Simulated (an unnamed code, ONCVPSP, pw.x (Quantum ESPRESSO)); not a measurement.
**Equation-of-state test of one ONCV potential (Os)**

```json
{
  "Element": "osmium",
  "Generator": "ONCVPSP 4.0.1.1 (patched build)",
  "Type": "optimised norm-conserving Vanderbilt (ONCV)",
  "Functional": "PBE",
  "Relativity": "scalar-relativistic",
  "Frozen core": "[Kr] 4d10 4f14 5s2",
  "Valence charge": "14",
  "Reference configuration": "5p6 5d6.5 6s1.5",
  "Partial waves": "6s: rc 2.50 bohr, ncon 4, nbas 7, qcut 2.2 1/bohr, 2 projectors, debl 2.4 Ha; 5p: rc 1.70 bohr, ncon 4, nbas 8, qcut 7.7 1/bohr, 2 projectors, debl 3.6 Ha; 5d: rc 1.70 bohr, ncon 3, nbas 8, qcut 10.7 1/bohr, local",
  "Local potential": "the d channel",
  "Core correction": "Teter function, fcfact 5.75, rcfact 1.5"
}
```

Crystal test: bcc Os in pw.x 7.5, no spin, 15³ k-points, Fermi–Dirac smearing 0.01 Ry, cutoffs 75/300 Ry. The reference is all-electron LAPW (unnamed code) with the same functional, mesh and smearing; V0 and B0 come from Birch–Murnaghan fits to the pressures at five volumes. Errors are pseudo minus all-electron; Δ is the rms difference of the E(V) curves that follow from these fits, minima aligned, over ±6 % about the mean V0. Mesh and smearing are coarse, so the numbers serve the comparison and aren't converged zero-temperature values; the lattice is a test structure that the element need not adopt.

All-electron: a0 = 3.093 Å (V0 = 14.79 Å³/atom), B0 = 347.4 GPa.

How far does the potential miss the all-electron equation of state?

mean pressure error (GPa): -3.13; a0 (Å): 3.084; a0 error (%): -0.30; B0 error (%): +0.7; Δ (meV/atom): 10.2. The generator flags a localised state at positive energy (s at 25 eV).

```csv
V (Å³/atom),P all-electron (GPa),P pseudo (GPa)
14.054,20.14,16.34
14.424,9.33,5.91
14.794,-0.02,-3.11
15.164,-8.10,-10.90
15.534,-15.08,-17.62
```

At the middle volume, how do free energy and pressure move when the wave cutoff is lowered (ecutrho kept at four times it)?

```
cutoff (Ry)  shift of F (meV/atom)  shift of P (GPa)
         34                 +276.2             -8.60
         45                  +81.1             -2.28
         60                  +18.3             -0.68
```

The run at the middle volume (120 k-points, 8 iterations) took about 40 s on one core of a shared host (Neoverse-N1, 64 threads, 124 GiB, load 55).
